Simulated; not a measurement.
A trial form of ZrBr3

Theory: DFT PBE, scalar-relativistic, plane waves, PAW. Cutoff 420 eV, Gaussian smearing, Γ-centred meshes. Cell and atoms relax first on a coarse mesh and then on a finer one. In between, the cell is made exact in the group found at 0.06 Å. In metals the finer mesh still leaves noise of several meV/atom or more. The steps can't lower the symmetry of their start. Collinear spin is switched on along the way, since trial moments persisted in a coarse test.

The guess for ZrBr3 was made by a generator: random cell by space group and Wyckoff sites (Cmmm, No. 65). Lengths were set from tabulated atomic sizes, so they are only a guess.

```yaml
crystal:
  lattice:
    - [2.75547, -3.60220, 0.00000]
    - [2.75547, 3.60220, 0.00000]
    - [0.00000, 0.00000, 5.88620]
  atoms:
    - { symbol: Zr, position: [0.00000, 0.00000, 0.00000] }
    - { symbol: Br, position: [0.00000, 0.50000, 0.50000] }
    - { symbol: Br, position: [0.50000, 0.00000, 0.50000] }
    - { symbol: Br, position: [0.00000, 0.00000, 0.50000] }
```

Formation energies are uncorrected and refer to the elements' standard structures at the same level. The references include crystalline Br.

**Question.** Which structure results?

**Answer.** The symmetry goes from Cmmm (No. 65) to P4/mmm (No. 123). The volume per atom grows by 72.7 %, from 29.2 to 50.5 Å³. The shortest distance goes from 2.27 Å (Br–Br) to 2.46 Å (Zr–Br). The energy falls by about 2.2 eV/atom (the start's value is from the coarse mesh). Conventional cell: a = 6.403 Å, c = 4.922 Å. Zr has 2 Br at 2.46 Å; Br on a site of symmetry mmm has 2 Br at 3.20 Å; Br on a site of symmetry 4/mmm is surrounded by 2 Zr at 2.46 Å and 4 Br at 3.20 Å.

```cif
data_structure
_symmetry_space_group_name_H-M 'P4/mmm'
_symmetry_Int_Tables_number 123
_cell_length_a 6.4028
_cell_length_b 6.4028
_cell_length_c 4.9224
_cell_angle_alpha 90.000
_cell_angle_beta 90.000
_cell_angle_gamma 90.000
_cell_volume 201.80
loop_
_atom_site_label
_atom_site_type_symbol
_atom_site_symmetry_multiplicity
_atom_site_Wyckoff_symbol
_atom_site_fract_x
_atom_site_fract_y
_atom_site_fract_z
_atom_site_occupancy
Zr1 Zr 1 a 0.00000 0.00000 0.00000 1
Br1 Br 2 e 0.00000 0.50000 0.50000 1
Br2 Br 1 b 0.00000 0.00000 0.50000 1
```

**Question.** How does it come out in energy, and is it a metal?

**Answer.**

- Formation energy: +0.28 eV/atom
- Gap on the 8×8×10 mesh of the 4-atom cell: 0 eV (a metal)
- Net moment per atom: 0.25 μB
- Moment by site: Zr 0.7; Br -0.1 (×2) μB

The separate elements lie lower, so it is unstable against them.

The last run used collinear spin and Gaussian smearing of 0.10 eV. The end has Cmmm (No. 65) at a tolerance of 0.01 Å; the cell shown is made exact in the group found at 0.05 Å. Weakly bound directions are ill-defined at this level, which has no dispersion term. The reference form of Br is held partly by dispersion forces, which this level lacks. Another magnetic order may lie lower. A structure relaxed within its symmetry needn't be a true minimum. Another cell of ZrBr3 relaxed alike but without spin, in P4/mmm, lies 1.07 eV/atom lower, so this cell isn't the stable form at this level. Site moments count only spheres around the atoms; the net moment includes the space between them.

Wall times with 4 atoms in the input, where recorded: PBE single point (2 runs), 8 to 58 s each; PBE cell relaxation (3 runs), 3.2 to 21 min each. They ran on one thread of Intel Xeon at 2.5 GHz (Skylake/Cascade Lake). Launch command: `dft run input.yaml --threads 1 --pin off --max-ram 2560MiB --backend cpu --events-out ev --progress --plain --runs-dir out`. Each time covers all that its run computed. The hosts were shared, and the program was a development build.
